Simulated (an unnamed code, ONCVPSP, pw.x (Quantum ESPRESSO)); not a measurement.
# What a changed setting does to a pw.x run (sc P)

Potential: optimised norm-conserving Vanderbilt (ONCV), ONCVPSP 4.0.1, PBE; core [Ne], reference 3s2 3p3; waves: 3s: rc 1.75 bohr, ncon 3, nbas 6, qcut 3 1/bohr, 2 projectors, debl 0.5 Ha; 3p: rc 1.65 bohr, ncon 3, nbas 6, qcut 5.4 1/bohr, 1 projector; d scattering state at 0.17 Ha: rc 1.45 bohr, ncon 3, nbas 7, qcut 6 1/bohr, 2 projectors, debl 3.1 Ha; local part: polynomial inside 1.30 bohr (lpopt 5, dvloc0 4 Ha); core correction: Teter function, fcfact 4.25, rcfact 1.65. In the s channel the program set the typed energies aside and used -0.513, 0.250 Ha.

The reference run (k-mesh 13³, cutoffs 105/420 Ry, Fermi–Dirac 0.01 Ry, mixing_beta 0.4, conv_thr 1e-9, no spin) gives -0.86 GPa at 14.621 Å³/atom, where all-electron LAPW gives 0.27 GPa. This run, with its own iteration cap, changes k-mesh points per axis to 1, a wrong or extreme entry chosen on purpose.

```
&control
  calculation='scf', prefix='x', pseudo_dir='./', outdir='./tmp', tstress=.true., disk_io='none'
/
&system
  ibrav=0, nat=1, ntyp=1, ecutwfc=105, ecutrho=420, nbnd=9,
  occupations='smearing', smearing='fd', degauss=0.01
/
&electrons
  conv_thr=1e-09, mixing_beta=0.4, electron_maxstep=70
/
ATOMIC_SPECIES
P 1.0 P.UPF
CELL_PARAMETERS angstrom
  2.44526365 0.00000000 0.00000000
  0.00000000 2.44526365 0.00000000
  0.00000000 0.00000000 2.44526365
ATOMIC_POSITIONS crystal
P 0.0000 0.0000 0.0000
K_POINTS automatic
1 1 1 0 0 0
```

```bash
pw.x < P.scf.in > P.scf.out
```

How does the run end?

It converges in 8 iterations; the free energy moves by +15.04 eV/atom and the pressure by +174.50 GPa. The result is not a property of the crystal.

```
Message from routine setup:
     using ibrav=0 with symmetry is DISCOURAGED, use correct ibrav instead
     lattice parameter (alat)  =       4.6209  a.u.
     unit-cell volume          =      98.6674 (a.u.)^3
     number of electrons       =         5.00
     number of Kohn-Sham states=            9
     kinetic-energy cutoff     =     105.0000  Ry
     charge density cutoff     =     420.0000  Ry
     scf convergence threshold =      1.0E-09
     Exchange-correlation= PBE
     number of k points=     1  Fermi-Dirac smearing, width (Ry)=  0.0100
     iteration #  1     ecut=   105.00 Ry     beta= 0.40
     total energy              =     -13.79733658 Ry
     estimated scf accuracy    <       0.02423810 Ry
     iteration #  2     ecut=   105.00 Ry     beta= 0.40
     total energy              =     -13.80217958 Ry
     estimated scf accuracy    <       0.00771489 Ry
     iteration #  3     ecut=   105.00 Ry     beta= 0.40
     total energy              =     -13.80286625 Ry
     estimated scf accuracy    <       0.00015337 Ry
     iteration #  4     ecut=   105.00 Ry     beta= 0.40
     total energy              =     -13.80288815 Ry
     estimated scf accuracy    <       0.00000232 Ry
     iteration #  5     ecut=   105.00 Ry     beta= 0.40
     total energy              =     -13.80288858 Ry
     estimated scf accuracy    <       0.00000019 Ry
     iteration #  6     ecut=   105.00 Ry     beta= 0.40
     total energy              =     -13.80288860 Ry
     estimated scf accuracy    <       0.00000002 Ry
     iteration #  7     ecut=   105.00 Ry     beta= 0.40
     total energy              =     -13.80288860 Ry
     estimated scf accuracy    <          1.3E-09 Ry
     iteration #  8     ecut=   105.00 Ry     beta= 0.40
     the Fermi energy is    16.0556 ev
!    total energy              =     -13.80288860 Ry
     estimated scf accuracy    <          1.3E-10 Ry
     smearing contrib. (-TS)   =      -0.04158907 Ry
     The total energy is F=E-TS. E is the sum of the following terms:
     one-electron contribution =       6.65556841 Ry
     hartree contribution      =       0.50007002 Ry
     xc contribution           =      -5.56651586 Ry
     ewald contribution        =     -15.35042210 Ry
     convergence has been achieved in   8 iterations
          total   stress  (Ry/bohr**3)                   (kbar)     P=     1736.34
     Message from routine punch:
     Nothing written, as per user request (disk_io='none')
```

The run took about 1.5 s on one core of a shared host (Intel(R) Xeon(R) 6975P-C, 192 threads, 756 GiB, load 128).

The version of Quantum ESPRESSO was 7.5.
